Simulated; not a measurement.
Computed with DFT PBE, scalar-relativistic, plane waves, PAW. All cells share a 420 eV cutoff and Γ-centred k meshes spaced at most about 0.3 Å⁻¹ (about 0.25 or finer for metals, 2π included). No spin polarisation.

Each guess is relaxed in cell and atoms at zero pressure, on a coarse mesh first where it starts far from rest and then on a converged one. The steps can't lower the symmetry of the start, but it can rise. Energies are static (0 K, no zero-point motion).

Two unrelaxed guesses for Si₃Sn:

A.

Space group P4/mmm (No. 123). a = 3.845 Å, b = 3.845 Å, c = 4.983 Å, α = 90.00°, β = 90.00°, γ = 90.00°
```json
{"atom": "Si", "site": "2e", "symmetry": "mmm.", "x": "0.0000", "y": "0.5000", "z": "0.5000"}
{"atom": "Si", "site": "1c", "symmetry": "4/mmm", "x": "0.5000", "y": "0.5000", "z": "0.0000"}
{"atom": "Sn", "site": "1a", "symmetry": "4/mmm", "x": "0.0000", "y": "0.0000", "z": "0.0000"}
```

B.

Space group Pm-3m (No. 221). a = 4.227 Å, b = 4.227 Å, c = 4.227 Å, α = 90.00°, β = 90.00°, γ = 90.00°
```tsv
atom	site	symmetry	x	y	z
Si	3d	4/mm.m	0.5000	0.0000	0.0000
Sn	1b	m-3m	0.5000	0.5000	0.5000
```

Question: Where do they end, and which end is lower?

Answer: A ends lower, by 11 meV/atom. A: P4/mmm at 18.4 Å³/atom → P4/mmm at 18.7 Å³/atom; B: Pm-3m at 18.9 Å³/atom → Pm-3m (Cu3Au (L1_2) type) at 18.6 Å³/atom. Counting Si atoms around Sn (those within 1.25 times the shortest such distance or 1.15 times the sum of covalent radii, 1.27 where that leaves under three; a plus sign parts nearer from farther groups; the shortest distance is added where it exceeds 1.18 times the sum of covalent radii), the end of A has Sn 4+8 and the end of B has Sn 12 from 3.0 Å. End of A. Conventional cell: a = 3.905 Å, c = 4.893 Å. Si on a site of symmetry mmm has 4 Si at 2.76 Å, 4 Si at 3.13 Å and 4 Sn at 3.13 Å; Si on a site of symmetry 4/mmm is surrounded by 4 Sn at 2.76 Å and 8 Si at 3.13 Å; around Sn lie 4 Si at 2.76 Å and 8 Si at 3.13 Å. End of B. Conventional cell: a = 4.204 Å. Around Si lie 4 Sn at 2.97 Å and 8 Si at 2.97 Å; Sn is surrounded by 12 Si at 2.97 Å.

Ends held by symmetry can be saddle points. Neither end is the lowest form computed: that has Si and Sn ordered on diamond sites, space group P-4m2 (No. 115) and lies 0.49 eV/atom below the better end. Even the lowest of the cells shown lies +0.62 eV/atom against the elements. The k mesh leaves some 4 meV/atom of noise in the energy of each metallic cell. Some structure types and database cells were kept out of the candidates from the start, so a known form may be missing.
